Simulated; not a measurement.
## Na4MgC6S6N6 — 23Na NMR of the central transition

Cell: a structure deposited in the COD, ions relaxed with PBE at fixed cell.

```cif
data_Na4MgC6S6N6
_symmetry_space_group_name_H-M 'P-31c'
_symmetry_Int_Tables_number 163
_cell_length_a 8.6380
_cell_length_b 8.6380
_cell_length_c 13.9930
_cell_angle_alpha 90.000
_cell_angle_beta 90.000
_cell_angle_gamma 120.000
loop_
_atom_site_label
_atom_site_type_symbol
_atom_site_symmetry_multiplicity
_atom_site_Wyckoff_symbol
_atom_site_fract_x
_atom_site_fract_y
_atom_site_fract_z
Na1 Na 2 b 0.0000 0.0000 0.0000
Na3 Na 2 c 0.3333 0.6667 0.2500
Na5 Na 4 f 0.6667 0.3333 0.0246
Mg Mg 2 d 0.6667 0.3333 0.2500
C C 12 i 0.3400 0.3433 0.1354
S S 12 i 0.1607 0.3528 0.1078
N N 12 i 0.4694 0.3378 0.1568
```

One atom of each set is listed.

Method: Kohn–Sham DFT, r2SCAN, plane waves and PAW, scalar-relativistic, 500 eV cutoff, Γ-centred 4×4×2 k-points, Fermi–Dirac smearing 0.02 eV.

23Na has I = 3/2 and Q = 104.0 mb (Pyykkö 2018); at 21.1 T its Larmor frequency is ν₀ = 237.8 MHz. Only the quadrupole interaction is simulated: positions count from each site's isotropic chemical shift, and J coupling is left out, as are shift anisotropy and dipolar coupling, which fast spinning averages.

Question: Give C_Q, η, the quadrupolar product P_Q = |C_Q|(1 + η²/3)^½, the second-order isotropic shift and the breadth of the pattern (fast magic-angle spinning) for each Na site.

Answer: 

```
site                   first shell  C_Q (MHz)     η  P_Q (MHz)  δ_QIS (ppm)  breadth (kHz)
 Na1                 6 S at 3.04 Å      0.627  0.00      0.627       -0.174         0.0887
 Na3                 6 S at 3.08 Å     -0.737  0.00      0.737       -0.240          0.122
 Na5  3 N at 2.53 Å, 3 S at 2.99 Å      -1.50  0.00       1.50       -0.993          0.506
```

δ_QIS = −(ν_Q²/30ν₀²)[I(I+1) − 3/4](1 + η²/3) × 10⁶ ppm with ν_Q = 3|C_Q|/[2I(2I−1)]; it falls as 1/B₀² in ppm, and the breadth as 1/B₀ in kHz.

An axis of threefold or higher order runs through Na1, Na3 and Na5, so V_zz lies along it and η is zero.

The largest force is 0.8 eV/Å, so the atoms aren't at the calculated equilibrium and relaxing them would move these values.

Run time: the run behind this (46 atoms in its input) took 5.2 min of wall time on one thread of Arm Neoverse V1. The command was `dft run input.yaml --threads 1 --pin off --max-ram 3072MiB --backend cpu --events-out ev --progress --plain --runs-dir out`. The host was shared with other jobs. The program was a development build.
